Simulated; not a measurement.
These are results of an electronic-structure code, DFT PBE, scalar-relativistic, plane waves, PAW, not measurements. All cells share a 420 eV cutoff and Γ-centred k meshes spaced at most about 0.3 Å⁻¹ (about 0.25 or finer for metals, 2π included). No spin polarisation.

These are static total energies at zero pressure.

Task: Order these relaxed structures of Sn2Sb3Te2 by energy, lowest first, with the energy over the lowest of them.
A.

```
CELL_PARAMETERS angstrom
2.16825 1.25184 13.39290
-2.16825 1.25184 13.39290
0.00000 -2.50368 13.39290
ATOMIC_POSITIONS crystal
Sn 0.71160 0.71160 0.71160
Sn 0.28840 0.28840 0.28840
Sb 0.00000 0.00000 0.00000
Sb 0.14693 0.14693 0.14693
Sb 0.85307 0.85307 0.85307
Te 0.42251 0.42251 0.42251
Te 0.57749 0.57749 0.57749
```

B.

```
CELL_PARAMETERS angstrom
2.20212 1.27139 12.75129
-2.20212 1.27139 12.75129
0.00000 -2.54279 12.75129
ATOMIC_POSITIONS crystal
Sn 0.71294 0.71294 0.71294
Sn 0.28706 0.28706 0.28706
Sb 0.57458 0.57458 0.57458
Sb 0.42542 0.42542 0.42542
Sb 0.00000 0.00000 0.00000
Te 0.85964 0.85964 0.85964
Te 0.14036 0.14036 0.14036
```

Result: A (0 meV/atom), B (89 meV/atom). Forms: A R-3m; B R-3m. Counting Sb or Te atoms around Sn (for each partner element, those within 1.25 times its shortest distance or 1.15 times the sum of covalent radii, where it is the nearest in units of that sum or under 1.3): A has Sn 6; B has Sn 6. A holds Sb–Sb nets (shortest 2.96 Å); in B the shortest Sb–Sb distance is 4.34 Å. Both come from invented guesses.

These runs have no spin–orbit coupling, which can matter for Sb and Te. In R-3m at 31.2 Å³/atom, R-3m at 30.6 Å³/atom an odd number of electrons in the primitive cell allows no gap without spin; a larger cell or a magnetic state could open one. Cells relaxed within their symmetry can be saddle points. Some structure types and database cells were kept out of the candidates from the start, so a known form may be missing.
